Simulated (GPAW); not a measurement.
# SiC (Fm-3m) in GPAW: convergence with smearing width (eV)

Aim: find how far smearing width (eV) must go before the results for SiC settle, at PBEsol. This setting moves, with any that are tied to it; all else stays.

All numbers are computed with GPAW 26.7.0; they aren't measurements. Logs are shortened: lines on timing, memory, paths and dates and some standing lists are left out, and cuts for length are marked. The log counts tension as positive stress, the text compression.

## Step 1: The crystal as given

Symmetry: Fm-3m, No. 225, cubic system. The conventional cell has a = 4.835 Å, b = 4.835 Å, c = 4.835 Å, α = 90.00°, β = 90.00°, γ = 90.00°. Si (site symmetry m-3m) has 6 C at 2.42 Å as nearest neighbours. C (site symmetry m-3m) is surrounded by 6 Si at 2.42 Å.

The cell was built by a generator and needn't be a form met in nature.

## Step 2: With smearing width (eV) 0.5

Input file run.py:

```python
from ase.dft.bandgap import bandgap
from ase.io import read, write
from ase.units import GPa
from gpaw import GPAW, PW, setup_paths

setup_paths.insert(0, '.')

atoms = read('SiC.xyz')

calc = GPAW(mode=PW(800),
            xc='PBEsol',
            kpts={'size': (10, 10, 10), 'gamma': True},
            occupations={'name': 'methfessel-paxton', 'order': 0, 'width': 0.5},
            nbands=11,
            convergence={'density': 1e-05, 'energy': 1e-05},
            maxiter=100,
            txt='gpaw.txt')
atoms.calc = calc
energy = atoms.get_potential_energy()
forces = atoms.get_forces()
stress = atoms.get_stress()
calc.write('gs.gpw')
write('result.traj', atoms)
print(f'Energy: {energy:.6f} eV')
print('Forces (eV/A):')
print(forces.round(4))
print('Stress (GPa):', (stress / GPa).round(3))
print('Fermi level:', round(calc.get_fermi_level(), 4), 'eV')
print(f'Gap: {bandgap(calc)[0]:.4f} eV, direct: {bandgap(calc, direct=True)[0]:.4f} eV')
```

Input file SiC.xyz:

```xyz
2
Lattice="0.0000000000 2.4175119100 2.4175119100 2.4175119100 0.0000000000 2.4175119100 2.4175119100 2.4175119100 0.0000000000" Properties=species:S:1:pos:R:3 pbc="T T T"
Si     0.0000000000      0.0000000000      0.0000000000
C      2.4175119100      2.4175119100      2.4175119100
```

Potentials or basis: PAW data sets generated in the run's folder for this functional, pw.

Started as:

```sh
gpaw-setup -f PBEsol C Si
OMP_NUM_THREADS=1 python run.py
```

gpaw.txt:

```text
__  _  _
 | _ |_)|_||  |
 |__||  | ||/\| - 26.7.0

Input parameters:
  mode=PW(ecut=800.0),
  convergence={'density': 1e-05, 'energy': 1e-05},
  kpts=MonkhorstPack(size=(10, 10, 10), gamma=True),
  maxiter=100,
  nbands=11,
  occupations=Occupations(name='methfessel-paxton', order=0, width=0.5),
  xc=XC(name='PBEsol')

Diagonalizing LCAO Hamiltonian
Converting LCAO to pw mode

               C

       Si

Atoms  # Å, Bohr magnetons
|   | symbol |        x |        y |        z |    initial magnetic moments |
|---|--------|----------|----------|----------|-----------------------------|
| 0 |     Si | 0.000000 | 0.000000 | 0.000000 | ( 0.0000,  0.0000,  0.0000) |
| 1 |      C | 2.417512 | 2.417512 | 2.417512 | ( 0.0000,  0.0000,  0.0000) |

Unit cell  # Å
| periodic |        x |        y |        z |  lengths |    angles |
|----------|----------|----------|----------|----------|-----------|
|      yes | 0.000000 | 2.417512 | 2.417512 | 3.418878 | 60.000000 |
|      yes | 2.417512 | 0.000000 | 2.417512 | 3.418878 | 60.000000 |
|      yes | 2.417512 | 2.417512 | 0.000000 | 3.418878 | 60.000000 |

Number of symmetries: 48
Symmetry operations  # r_c * U_cc + t_c -> r_c
|    | kind |            matrix            |
|----|------|------------------------------|
|  0 |  σ   |  1, 0, 0,  1, 0,-1,  1,-1, 0 |
|  1 |  C2  |  1, 0, 0,  1,-1, 0,  1, 0,-1 |
|  2 |  E   |  1, 0, 0,  0, 1, 0,  0, 0, 1 |
|  3 |  σ   |  1, 0, 0,  0, 0, 1,  0, 1, 0 |
|  4 |  C4  |  1, 0,-1,  1, 0, 0,  1,-1, 0 |
|  5 |  S6  |  1, 0,-1,  1,-1, 0,  1, 0, 0 |
|  6 |  σ   |  1, 0,-1,  0, 1,-1,  0, 0,-1 |
|  7 |  C3  |  1, 0,-1,  0, 0,-1,  0, 1,-1 |
|  8 |  S6  |  1,-1, 0,  1, 0, 0,  1, 0,-1 |
|  9 |  C4  |  1,-1, 0,  1, 0,-1,  1, 0, 0 |
| 10 |  C3  |  1,-1, 0,  0,-1, 1,  0,-1, 0 |
| 11 |  σ   |  1,-1, 0,  0,-1, 0,  0,-1, 1 |
| 12 |  σ   |  0, 1, 0,  1, 0, 0,  0, 0, 1 |
| 13 |  C4  |  0, 1, 0,  0, 1,-1, -1, 1, 0 |
| 14 |  C3  |  0, 1, 0,  0, 0, 1,  1, 0, 0 |
| 15 |  S6  |  0, 1, 0, -1, 1, 0,  0, 1,-1 |
| 16 |  C2  |  0, 1,-1,  1, 0,-1,  0, 0,-1 |
| 17 |  σ   |  0, 1,-1,  0, 1, 0, -1, 1, 0 |
| 18 |  S4  |  0, 1,-1,  0, 0,-1,  1, 0,-1 |
| 19 |  C4  |  0, 1,-1, -1, 1, 0,  0, 1, 0 |
| 20 |  C3  |  0, 0, 1,  1, 0, 0,  0, 1, 0 |
| 21 |  σ   |  0, 0, 1,  0, 1, 0,  1, 0, 0 |
| 22 |  S6  |  0, 0, 1,  0,-1, 1, -1, 0, 1 |
| 23 |  C4  |  0, 0, 1, -1, 0, 1,  0,-1, 1 |
| 24 |  S4  |  0, 0,-1,  1, 0,-1,  0, 1,-1 |
| 25 |  C3  |  0, 0,-1,  0, 1,-1,  1, 0,-1 |
| 26 |  C2  |  0, 0,-1,  0,-1, 0, -1, 0, 0 |
| 27 |  S6  |  0, 0,-1, -1, 0, 0,  0,-1, 0 |
| 28 |  S4  |  0,-1, 1,  1,-1, 0,  0,-1, 0 |
| 29 |  C4  |  0,-1, 1,  0, 0, 1, -1, 0, 1 |
| 30 |  C2  |  0,-1, 1,  0,-1, 0,  1,-1, 0 |
| 31 |  σ   |  0,-1, 1, -1, 0, 1,  0, 0, 1 |
| 32 |  C3  |  0,-1, 0,  1,-1, 0,  0,-1, 1 |
| 33 |  S6  |  0,-1, 0,  0, 0,-1, -1, 0, 0 |
| 34 |  S4  |  0,-1, 0,  0,-1, 1,  1,-1, 0 |
| 35 |  C2  |  0,-1, 0, -1, 0, 0,  0, 0,-1 |
| 36 |  C2  | -1, 1, 0,  0, 1, 0,  0, 1,-1 |
| 37 |  S6  | -1, 1, 0,  0, 1,-1,  0, 1, 0 |
| 38 |  S4  | -1, 1, 0, -1, 0, 1, -1, 0, 0 |
| 39 |  C3  | -1, 1, 0, -1, 0, 0, -1, 0, 1 |
| 40 |  S6  | -1, 0, 1,  0, 0, 1,  0,-1, 1 |
| 41 |  C2  | -1, 0, 1,  0,-1, 1,  0, 0, 1 |
| 42 |  C3  | -1, 0, 1, -1, 1, 0, -1, 0, 0 |
| 43 |  S4  | -1, 0, 1, -1, 0, 0, -1, 1, 0 |
| 44 |  C2  | -1, 0, 0,  0, 0,-1,  0,-1, 0 |
| 45 |  i   | -1, 0, 0,  0,-1, 0,  0, 0,-1 |
| 46 |  σ   | -1, 0, 0, -1, 1, 0, -1, 0, 1 |
| 47 |  C2  | -1, 0, 0, -1, 0, 1, -1, 1, 0 |

BZ-sampling:
  Number of BZ points: 1000
  Number of IBZ points: 47

  Monkhorst-Pack size: [10, 10, 10]
  Monkhorst-Pack shift: [0.05, 0.05, 0.05]

K-points  # in reciprocal-cell coordinates
|     |                                coordinates |     weight |
|-----|--------------------------------------------|------------|
|   0 | (  0.00000000,   0.00000000,   0.00000000) | 0.00100000 |
|   1 | (  0.10000000,   0.10000000,   0.00000000) | 0.00600000 |
|   2 | (  0.10000000,   0.10000000,   0.10000000) | 0.00800000 |
|   3 | (  0.20000000,   0.10000000,   0.10000000) | 0.01200000 |
|   4 | (  0.20000000,   0.20000000,   0.00000000) | 0.00600000 |
|   5 | (  0.20000000,   0.20000000,   0.10000000) | 0.02400000 |
|   6 | (  0.20000000,   0.20000000,   0.20000000) | 0.00800000 |
|   7 | (  0.30000000,   0.20000000,   0.10000000) | 0.02400000 |
|   8 | (  0.30000000,   0.20000000,   0.20000000) | 0.02400000 |
|   9 | (  0.30000000,   0.30000000,   0.00000000) | 0.00600000 |
| ... |                                            |            |
|  46 | (  0.50000000,   0.50000000,   0.50000000) | 0.00400000 |

Plane wave coefficients: 1470
Cutoff: 800.0 eV

Spin-components: 1 (collinear spins)
Bands:           11
Projectors:      10
Spin-degeneracy: 2
Datatype:        complex128

Parallelization:
  kpt:    1
  domain: 1
  band:   1

Density:
  Valence electrons: 8.0
  Components: 1
  Grid points: [24 24 24]
  Charge: 0.0  # |e|

Potential:
  Grid points: [24 24 24]

species:
  Si:
    name:    Silicon
    Z:       14.0
    valence: 4
    core:    10
    charge:  0.0  # [|e|]
    compensation charges:
      type: gauss
      rc: 0.33  # [Å]
      lmax: 2
    cutoffs:
      filter: 1.86  # [Å]
      core: 2.06  # [Å]
    projectors
    | kind |    occ | energy [eV] | rcut [Å] |
    |------|--------|-------------|----------|
    |   3s |  2.000 |     -10.768 |    1.058 |
    |   3p |  2.000 |      -4.057 |    1.058 |
    |    s |        |      16.444 |    1.058 |
    |    p |        |      23.155 |    1.058 |
    |    d |        |       0.000 |    1.058 |

    Using partial waves for Si as LCAO basis

  C:
    name:    Carbon
    Z:       6.0
    valence: 4
    core:    2
    charge:  0.0  # [|e|]
    compensation charges:
      type: gauss
      rc: 0.20  # [Å]
      lmax: 2
    cutoffs:
      filter: 1.14  # [Å]
      core: 1.14  # [Å]
    projectors
    | kind |    occ | energy [eV] | rcut [Å] |
    |------|--------|-------------|----------|
    |   2s |  2.000 |     -13.648 |    0.635 |
    |   2p |  2.000 |      -5.232 |    0.635 |
    |    s |        |      13.563 |    0.635 |
    |    p |        |      21.979 |    0.635 |
    |    d |        |       0.000 |    0.635 |

    Using partial waves for C as LCAO basis

Reference energy: -8894.658675  # eV

eigensolver:
  PPCG
  Converge bands: occupied
  niter=2

density mixing:
  MSR1-Mixer
  Pratt-step length: 0.05
  Maximum mixing coefficient: 0.75
  Old densities: 10
  SVD Regularization: 0.005
  Good broyden scale: 1.0
  Trust region scale: 1.0
  Backstep threshold: 4.0
  History deletion threshold: 6.0
  Fourier metric: weight=20.0, sigma=0.015

occupation numbers:
  Methfessel-Paxton:
    width: 0.5000  # eV
    order: 0

poisson solver:
  ecut: 6400.0  # eV

xc functional:
  name: PBEsol with 2 nearest neighbor stencil

convergence criteria:
- Maximum integral of absolute [dens]ity change: 1e-05 electrons / valence electron
- Maximum [total energy] change in last 3 cyles: 1e-05 eV / valence electron
- Maximum integral of absolute [eigenst]ate change: 4e-08 eV^2 / valence electron
maximum number of iterations: 100

SCF iterations
|iter     | |      energy | eigst |  dens |
|---------|-|-------------|-------|-------|
|iter:   1| |  -12.624154 | -0.27 |       |
|iter:   2| |  -12.466879 | -2.70 | -0.74 |
|iter:   3| |  -12.094250 | -1.85 | -0.81 |
|iter:   4| |  -12.091212 | -3.45 | -1.41 |
|iter:   5| |  -12.090793 | -3.64 | -1.70 |
|iter:   6| |  -12.090819 | -5.96 | -2.72 |
|iter:   7| |  -12.090833c| -6.53 | -3.20 |
|iter:   8| |  -12.090833c| -7.71c| -4.37 |
|iter:   9| |  -12.090834c| -8.61c| -4.82 |
|iter:  10| |  -12.090834c| -9.83c| -6.18c|

Converged in 10 steps
Energy contributions relative to reference atoms: (reference = -8894.658675)

Energy contributions:
  Kinetic:         -15.241577
  Coulomb:          11.782838
  Zero:              0.018348
  External:          0.000000
  Xc:               -8.593414
  Entropy:          -0.114058
  Spinorbit:         0.000000
  ----------------------------
  Free energy:     -12.147862
  Extrapolated:    -12.090834

dipole moment: (-10.568175, -10.568175, -10.568175)  # |e|*Ang

Fermi level: 5.538
Eigenvalues  # (at kpt = [0.000, 0.000, 0.000])
| band index |      eig [eV] | occ [0-2] |
|------------|---------------|-----------|
|          0 |        -7.644 |     2.000 |
|          1 |         5.654 |     0.743 |
|          2 |         5.654 |     0.743 |
|          3 |         5.654 |     0.743 |
|          4 |         5.842 |     0.389 |
|          5 |        13.108 |     0.000 |
|          6 |        13.108 |     0.000 |
|          7 |        13.108 |     0.000 |
|          8 |        14.220 |     0.000 |
|        ... |               |           |
|         10 |        14.221 |     0.000 |

No gap
No difference between direct/indirect transitions

Forces  # eV/Ang
|        x |       y |        z |
|----------|---------|----------|
|  0.00000 | 0.00000 | -0.00000 |  # Si   0
| -0.00000 | 0.00000 |  0.00000 |  # C    1

Stress tensor  # eV/Ang^3
|        x |         y |         z |
|----------|-----------|-----------|
| 0.252551 |  0.000000 |  0.000000 |
| 0.000000 |  0.252551 | -0.000000 |
| 0.000000 | -0.000000 |  0.252551 |

# Writing to gs.gpw (mode='')
```

Wall time 19 s (1 thread of Arm Neoverse V1, shared host); peak memory 0.15 GiB.

What came out:

```yaml
Free_energy: -12.1479 eV
Pressure: -40.5 GPa
Band_gap_on_the_k_mesh: none (metal or under the smearing width)
```

## Step 3: With smearing width (eV) 0.3

Edit run.py of step 2 so:

```diff
@@ -12,3 +12,3 @@
             kpts={'size': (10, 10, 10), 'gamma': True},
-            occupations={'name': 'methfessel-paxton', 'order': 0, 'width': 0.5},
+            occupations={'name': 'methfessel-paxton', 'order': 0, 'width': 0.3},
             nbands=11,
```

SiC.xyz is that of step 2.

Potentials or basis: PAW data sets generated in the run's folder for this functional, pw.

Started as:

```sh
gpaw-setup -f PBEsol C Si
OMP_NUM_THREADS=1 python run.py
```

Run time: 19 s. Hardware: 1 thread of Arm Neoverse V1, shared host; peak memory 0.15 GiB.

Results:

```yaml
Free_energy: -12.1116 eV
Pressure: -40.9 GPa
Band_gap_on_the_k_mesh: none (metal or under the smearing width)
```

## Step 4: With smearing width (eV) 0.2

Edit run.py of step 3 so:

```diff
@@ -12,3 +12,3 @@
             kpts={'size': (10, 10, 10), 'gamma': True},
-            occupations={'name': 'methfessel-paxton', 'order': 0, 'width': 0.3},
+            occupations={'name': 'methfessel-paxton', 'order': 0, 'width': 0.2},
             nbands=11,
```

SiC.xyz is that of step 3.

Started as:

```sh
gpaw-setup -f PBEsol C Si
OMP_NUM_THREADS=1 python run.py
```

Wall time 19 s (1 thread of Arm Neoverse V1, shared host); peak memory 0.15 GiB.

The run converged. Its results:

* Free energy: -12.1011 eV
* Pressure: -41.1 GPa
* Band gap on the k mesh: none (metal or under the smearing width)

## Step 5: With smearing width (eV) 0.15

Edit run.py of step 4 so:

```diff
@@ -12,3 +12,3 @@
             kpts={'size': (10, 10, 10), 'gamma': True},
-            occupations={'name': 'methfessel-paxton', 'order': 0, 'width': 0.2},
+            occupations={'name': 'methfessel-paxton', 'order': 0, 'width': 0.15},
             nbands=11,
```

SiC.xyz is that of step 4.

Started as:

```sh
gpaw-setup -f PBEsol C Si
OMP_NUM_THREADS=1 python run.py
```

It took 19 s on 1 thread of Arm Neoverse V1, shared host; peak memory 0.15 GiB.

It converged, with:

```yaml
Free_energy: -12.0975 eV
Pressure: -41.1 GPa
Band_gap_on_the_k_mesh: none (metal or under the smearing width)
```

## Step 6: With smearing width (eV) 0.1

Edit run.py of step 5 so:

```diff
@@ -12,3 +12,3 @@
             kpts={'size': (10, 10, 10), 'gamma': True},
-            occupations={'name': 'methfessel-paxton', 'order': 0, 'width': 0.15},
+            occupations={'name': 'methfessel-paxton', 'order': 0, 'width': 0.1},
             nbands=11,
```

SiC.xyz is that of step 5.

Potentials or basis: PAW data sets generated in the run's folder for this functional, pw.

Started as:

```sh
gpaw-setup -f PBEsol C Si
OMP_NUM_THREADS=1 python run.py
```

Wall time 19 s (1 thread of Arm Neoverse V1, shared host); peak memory 0.15 GiB.

Results (log left out):

- Free energy: -12.0948 eV
- Pressure: -41.1 GPa
- Band gap on the k mesh: none (metal or under the smearing width)

## Step 7: With smearing width (eV) 0.05

Edit run.py of step 6 so:

```diff
@@ -12,3 +12,3 @@
             kpts={'size': (10, 10, 10), 'gamma': True},
-            occupations={'name': 'methfessel-paxton', 'order': 0, 'width': 0.1},
+            occupations={'name': 'methfessel-paxton', 'order': 0, 'width': 0.05},
             nbands=11,
```

SiC.xyz is that of step 6.

Started as:

```sh
gpaw-setup -f PBEsol C Si
OMP_NUM_THREADS=1 python run.py
```

Wall time 18 s (1 thread of Arm Neoverse V1, shared host); peak memory 0.15 GiB.

It converged, with:

| Quantity | Value |
| --- | --- |
| Free energy | -12.0931 eV |
| Pressure | -41.2 GPa |
| Band gap on the k mesh | none (metal or under the smearing width) |

## Step 8: With smearing width (eV) 0.025

Edit run.py of step 7 so:

```diff
@@ -12,3 +12,3 @@
             kpts={'size': (10, 10, 10), 'gamma': True},
-            occupations={'name': 'methfessel-paxton', 'order': 0, 'width': 0.05},
+            occupations={'name': 'methfessel-paxton', 'order': 0, 'width': 0.025},
             nbands=11,
```

SiC.xyz is that of step 7.

Started as:

```sh
gpaw-setup -f PBEsol C Si
OMP_NUM_THREADS=1 python run.py
```

Wall time 18 s (1 thread of Arm Neoverse V1, shared host); peak memory 0.15 GiB.

It converged, with:

- Free energy: -12.0925 eV
- Pressure: -41.2 GPa
- Band gap on the k mesh: none (metal or under the smearing width)

## Step 9: With smearing width (eV) 0.01

Edit run.py of step 8 so:

```diff
@@ -12,3 +12,3 @@
             kpts={'size': (10, 10, 10), 'gamma': True},
-            occupations={'name': 'methfessel-paxton', 'order': 0, 'width': 0.025},
+            occupations={'name': 'methfessel-paxton', 'order': 0, 'width': 0.01},
             nbands=11,
```

SiC.xyz is that of step 8.

Potentials or basis: PAW data sets generated in the run's folder for this functional, pw.

Started as:

```sh
gpaw-setup -f PBEsol C Si
OMP_NUM_THREADS=1 python run.py
```

It took 19 s on 1 thread of Arm Neoverse V1, shared host; peak memory 0.15 GiB.

The run converged. Its results:

```
Free energy            : -12.0922 eV
Pressure               : -41.2 GPa
Band gap on the k mesh : none (metal or under the smearing width)
```

## Step 10: The series at a glance

```csv
smearing width (eV),"energy less the tightest run, at zero smearing (meV/atom)",pressure (GPa),SCF cycles,CPU time (s),peak memory (GiB)
0.5,0.66,-40.46,10,19,0.15
0.3,0.10,-40.91,10,19,0.15
0.2,-0.36,-41.07,10,19,0.15
0.15,-0.34,-41.11,10,19,0.15
0.1,-0.23,-41.13,10,19,0.15
0.05,-0.13,-41.15,10,18,0.15
0.025,-0.06,-41.16,10,18,0.15
0.01,0.00,-41.16,10,19,0.15
```

Against the tightest run, the energy stays within 1 meV/atom from 0.5 on; the pressure stays within 0.1 GPa from 0.2 on. Narrower smearing needs a denser k mesh, so at a fixed mesh the narrowest width isn't the most accurate. The tightest run that finished is the yardstick and may itself not be fully converged.

Caveats: the pressure on the cell as given is tens of GPa.
